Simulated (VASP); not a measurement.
System: LaGeRh (dumbbells prototype, strained and with displaced atoms), 3 atoms in the cell.

Method: PBE with spin–orbit coupling, plane waves, standard recommended PAW potentials (VASP 6.6.1).

Cutoff 403 eV; potentials La Rh_pv Ge_d; PREC = Accurate; k-mesh 2×2×2 shifted by (0.5, 0.5, 0.5) steps; Fermi–Dirac smearing of 0.15 eV.

```yaml
crystal:
  lattice:
    - [-3.59836, -0.12405, 3.42433]
    - [-0.02836, 3.27324, 3.27191]
    - [-3.48710, 3.31438, -0.01278]
  atoms:
    - { symbol: La, position: [0.74840, 0.25686, 0.02650] }
    - { symbol: Rh, position: [0.20311, 0.59782, 0.43150] }
    - { symbol: Ge, position: [0.30763, 0.79862, 0.70412] }
```
Lattice in Å, positions in fractions of it.

Task: Would the cell expand or shrink if it were free to relax?

Result: The pressure is 3.56 GPa, so at these settings the cell is compressed and would expand on average; the stress has mixed signs (xx, yy, zz: 4.70, 9.16, -3.17 GPa).

Task: Which atom feels the largest force? Give all forces.

Result: Rh2, 1.990 eV/Å.

```tsv
atom	Fx (eV/Å)	Fy (eV/Å)	Fz (eV/Å)
La1	-1.357	0.765	-0.408
Rh2	1.588	-1.117	-0.435
Ge3	-0.232	0.352	0.843
```

VASP prints the stress at a fixed plane-wave basis, so it holds the Pulay stress of this cutoff.

The k-mesh is coarse, so these values belong to this mesh and can lie far from the converged ones. The elements were drawn onto a prototype; most such cells aren't known phases.

Timing: the VASP run behind this (3 atoms in its input) took 3.3 min (wall time) on one MPI rank (processor not recorded). Launch command: `vasp_ncl`. The host was shared with other jobs, which can slow a run.
